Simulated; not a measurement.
Level of theory: DFT PBE, scalar-relativistic, plane waves, PAW. All cells share a 420 eV cutoff and Γ-centred k meshes spaced at most about 0.3 Å⁻¹ (2π included). No spin polarisation in the final relaxations.

All energies are static (0 K, no zero-point motion).

Two forms of YAl2N3 were relaxed alike.

A.

```xyz
6
Lattice="-1.6133 1.6133 6.3847 1.6133 -1.6133 6.3847 1.6133 1.6133 -6.3847" Properties=species:S:1:pos:R:3 pbc="T T T"
Y     0.0000    0.0000    6.3847
Al    0.0000    0.0000   10.5694
Al    0.0000    0.0000    2.1999
N     0.0000    0.0000    8.6656
N     0.0000    0.0000    0.0000
N     0.0000    0.0000    4.1037
```

B.

```xyz
6
Lattice="3.2962 0.0000 0.0000 -1.6481 2.8546 0.0000 0.0000 0.0000 8.3202" Properties=species:S:1:pos:R:3 pbc="T T T"
Y     0.0000    0.0000    0.0018
Al    0.0000    1.9030    5.4290
Al    1.6481    0.9515    2.9377
N     0.0000    1.9030    7.3242
N     1.6481    0.9515    4.8494
N     0.0000    0.0000    2.3385
```

**Question.** Which is lower in energy, and by how much?

**Answer.** B is lower, by 124 meV/atom. A has Y and Al ordered on rock salt sites, space group I4/mmm (No. 139), 11.1 Å³/atom and a gap of 0.94 eV on its mesh; B has Y and Al ordered on zinc blende sites, space group P3m1 (No. 156), 13.0 Å³/atom and a gap of 2.11 eV. Counting N atoms around Al and Y (those within 1.25 times the shortest such distance or 1.15 times the sum of covalent radii; a plus sign parts nearer from farther groups), A has Y 6, Al 1+5 and B has Y 4, Al 4. The lower one is the more open, so pressure narrows the difference. Both come from invented guesses. A third cell relaxed alike, in P6_3mc, lies 39 meV/atom below the lower of the two.

Kohn–Sham gaps at this level usually fall short of measured ones. Cells relaxed within their symmetry can be saddle points.

Run times: 3 of the runs behind this (PBE cell relaxation; inputs of 6 to 12 atoms) needed 25 to 73 s of wall time each, on one thread of AMD EPYC 7R43 (Zen 3). Launch command: `dft run input.yaml --threads 1 --pin off --max-ram 2560MiB --backend cpu --events-out ev --progress --plain --runs-dir out`. The hosts were shared with other jobs. The program was a development build.
